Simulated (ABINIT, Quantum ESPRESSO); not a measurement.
This is a calculation of PtS for ABINIT 10.8.3 (patched build). The cell comes from a database or a generator and needn't be the stable form of this composition.

run.abi

```
pp_dirpath "./"
pseudos "Pt.GGA_PBE-JTH.xml, S.GGA_PBE-JTH.xml"

structure "poscar:POSCAR"
natom 2

ecut 20.0
pawecutdg 40.0
pawxcdev 0

kptopt 1
ngkpt 8 8 8
nshiftk 1
shiftk 0.0 0.0 0.0

ixc 11

nband 12
occopt 3
tsmear 0.05 eV

nstep 100
tolvrs 1.0e-9

iomode 3
prtwf 0
prteig 0
prtebands 0
enunit 1
prtden 1
prtvha 1
prtvclmb 1
prtpot 1
```

The input POSCAR:

```
PtS
1.0
    0.0000000000      2.8954083300      2.8954083300
    2.8954083300      0.0000000000      2.8954083300
    2.8954083300      2.8954083300      0.0000000000
Pt S
1 1
Direct
    0.0000000000      0.0000000000      0.0000000000  Pt
    0.2500000000      0.2500000000      0.2500000000  S
```

Potentials or basis: JTH PAW PBE v2.0.

The run is started by

```sh
$ abinit run.abi > log 2>&1
```

Q: Translate it to Quantum ESPRESSO 7.5. Potentials or basis there: SSSP 1.3 efficiency PBE, cutoff 748 eV.

A: As run (cutoffs and basis follow the program's own potentials, and thresholds, step limits or extra output files can differ):

Contents of pw.in:

```
&CONTROL
  calculation = 'scf'
  prefix = 'pwscf'
  outdir = './tmp'
  pseudo_dir = './pseudo'
  tprnfor = .true.
  tstress = .true.
  disk_io = 'nowf'
/
&SYSTEM
  ibrav = 0
  nat = 2
  ntyp = 2
  ecutwfc = 55
  ecutrho = 440
  nbnd = 18
  occupations = 'smearing'
  smearing = 'fd'
  degauss = 0.00367493
/
&ELECTRONS
  conv_thr = 4d-10
  electron_maxstep = 120
  mixing_beta = 0.5
/
ATOMIC_SPECIES
Pt   195.0840 pt_pbe_v1.4.uspp.F.UPF
S     32.0600 s_pbe_v1.4.uspp.F.UPF
CELL_PARAMETERS angstrom
   0.0000000000    2.8954083300    2.8954083300
   2.8954083300    0.0000000000    2.8954083300
   2.8954083300    2.8954083300    0.0000000000
ATOMIC_POSITIONS crystal
Pt     0.0000000000    0.0000000000    0.0000000000
S      0.2500000000    0.2500000000    0.2500000000
K_POINTS automatic
8 8 8 0 0 0
```

Potentials or basis: SSSP 1.3 efficiency PBE.

The run is started by

```sh
$ OMP_NUM_THREADS=1 pw.x -in pw.in > pw.out
```

Both were run:

|  | ABINIT | Quantum ESPRESSO |
| --- | --- | --- |
| Pressure | -13.6 GPa | -13.8 GPa |

The potentials hold 16 and 22 valence electrons a cell.

The cell lies far from this level's equilibrium.

Pressure is positive in compression.

Wall times with 2 atoms in the input: PBE single point in Quantum ESPRESSO, 35 s, on one thread of Arm Neoverse V1. Time covers all that its run computed. The hosts were shared with other jobs.
